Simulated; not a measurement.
Here is an unrelaxed guess for AlZn.

Space group P6_3/mmc (No. 194). a = 3.469 Å, b = 3.469 Å, c = 4.825 Å, α = 90.00°, β = 90.00°, γ = 120.00°
```tsv
atom	site	symmetry	x	y	z
Al	2c	-6m2	0.3333	0.6667	0.2500
Zn	2a	-3m.	0.0000	0.0000	0.0000
```

Theory: DFT PBE, scalar-relativistic, plane waves, PAW. Settings: cutoff 420 eV, Γ-centred mesh 6×6×4 on the computed 4-atom cell, Gaussian smearing of 0.10 eV; no spin polarisation.

Formation energies are uncorrected and refer to the elements' standard structures at the same level.

Question: What does a single point on this coarse mesh give?

Answer: The pressure is 48.9 GPa (the mean over three directions, positive in compression), the largest force is 0.00 eV/Å (symmetry fixes the atoms), and the energy is +0.76 eV/atom against the elements. The shortest distance is 2.34 Å.

Question: How much does it gain on relaxing, and where does it end?

Answer: Relaxing gains about 0.64 eV/atom (the start's value is from the coarse mesh, so the gain is rough) in 13 ionic steps and ends at +0.12 eV/atom on the finer mesh. The symmetry stays P6_3/mmc (No. 194). The end has the nickel arsenide type. The volume per atom grows by 40.5 %, from 12.6 to 17.7 Å³. The shortest distance goes from 2.34 Å (Al–Zn) to 2.46 Å (Zn–Zn). The ratio c/a of the conventional cell changes by a factor of 0.87. Conventional cell: a = 4.073 Å, c = 4.916 Å. Al is surrounded by 6 Zn at 2.65 Å; Zn has 2 Zn at 2.46 Å and 6 Al at 2.65 Å.

The last run used a 12×12×10 mesh (in the run's order of axes) for its 4-atom cell and Gaussian smearing of 0.10 eV. The relaxation can't lower the symmetry of the start. A structure relaxed within its symmetry needn't be a true minimum.

Wall time of the runs with 4 atoms in the input, where recorded: PBE single point, 1.1 s; PBE cell relaxation (2 runs), 11 to 35 s each. They ran on one thread of Arm Neoverse V2. Launch command: `dft run input.yaml --threads 1 --pin off --max-ram 2048MiB --backend cpu --events-out ev --progress --plain --runs-dir out`. Each time covers all that its run computed. The hosts were shared with other jobs. The program was a development build.
